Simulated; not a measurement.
Computed with DFT PBE, scalar-relativistic, plane waves, PAW. Settings: cutoff 420 eV, Γ-centred meshes spaced at most about 0.3 Å⁻¹, and about 0.25 Å⁻¹ or finer for metals (2π included), Gaussian smearing. No spin polarisation.

Temperature and zero-point effects are left out.

Compare these two cells of Na3Nb2O, each relaxed at this level.

A.

Space group P4/mmm (No. 123). a = 2.720 Å, b = 2.720 Å, c = 14.965 Å, α = 90.00°, β = 90.00°, γ = 90.00°
| atom | site | symmetry | x | y | z |
| --- | --- | --- | --- | --- | --- |
| Na | 2g | 4mm | 0.0000 | 0.0000 | 0.9124 |
| Na | 1b | 4/mmm | 0.0000 | 0.0000 | 0.5000 |
| Nb | 2h | 4mm | 0.5000 | 0.5000 | 0.3028 |
| O | 1c | 4/mmm | 0.5000 | 0.5000 | 0.0000 |

B.

Space group P4mm (No. 99). a = 3.140 Å, b = 3.140 Å, c = 11.712 Å, α = 90.00°, β = 90.00°, γ = 90.00°
```csv
atom,site,symmetry,x,y,z
Na,2c,2mm.,0.5000,0.0000,0.9693
Na,1a,4mm,0.0000,0.0000,0.4290
Nb,1b,4mm,0.5000,0.5000,0.2126
Nb,1a,4mm,0.0000,0.0000,0.7224
O,1b,4mm,0.5000,0.5000,0.6974
```

Question: Which would you expect to be lower, and how large is the difference?

Answer: A is lower, by 0.38 eV/atom. A has space group P4/mmm (No. 123), 18.5 Å³/atom and no gap on its mesh; B has space group P4mm (No. 99), 19.3 Å³/atom and no gap. Counting Na or Nb atoms around O (for each partner element, those within 1.25 times its shortest distance or 1.15 times the sum of covalent radii, where it is the nearest in units of that sum or under 1.3), A has O 8 and B has O 4. The denser one is the lower, and pressure would at first widen the difference. Even the lower one lies +0.19 eV/atom against the reference forms of the elements (uncorrected), so neither is stable at this level. In A, Na on a site of symmetry 4mm is surrounded by 4 O at 2.33 Å and 5 Na at 2.62–2.72 Å; Nb has 4 Nb at 2.72 Å and 4 Na at 3.52 Å; around O lie 8 Na at 2.33 Å and 4 O at 2.72 Å; 1 more site not described. In B, Na on a site of symmetry 2mm has 4 Na at 2.22 Å, 4 Na at 3.14 Å and 4 Nb at 3.25–3.29 Å; Nb on its first site is surrounded by 4 Nb at 3.14 Å and 8 Na at 3.25–3.37 Å; O has 4 Nb at 2.24 Å, 4 O at 3.14 Å, 4 Na at 3.55 Å and 4 Na at 3.85 Å; 2 more sites not described. Both come from invented guesses. The lowest form computed isn't among them: it has space group Cmmm (No. 65), 20.5 Å³/atom and lies 50 meV/atom below the best shown.

A magnetic state wasn't ruled out in cells without spin, among them P4/mmm, P4mm. Cells relaxed within their symmetry can be saddle points. Some types were kept out of the candidates beforehand, so the set may lack a known form.

The preference for A probably comes from relief of crowding among the sodium atoms and from better placed oxygen. In B, one sodium layer is a square net with contacts of 2.22 Å, far shorter than in sodium metal, so closed-shell repulsion between the ion cores should be severe. Its oxygen meets only niobium, at a rather stretched 2.24 Å. In A, oxygen sits among eight Na at 2.33 Å, much as in antifluorite Na2O, and the anions offset the repulsion between neighbouring cations, while niobium keeps close metal–metal contacts within its own layer.

A is still strained: its oxygen-free sodium layer must share the short in-plane repeat of the niobium net, which suits niobium d bonding but compresses sodium strongly. This helps explain why even an oxide lies above the elements. Since Na2O forms very exothermically and sodium and niobium hardly mix, separation into Na2O and the metals should be more favourable still. The ordering therefore ranks two unfavourable arrangements and doesn't point to a compound likely to form.
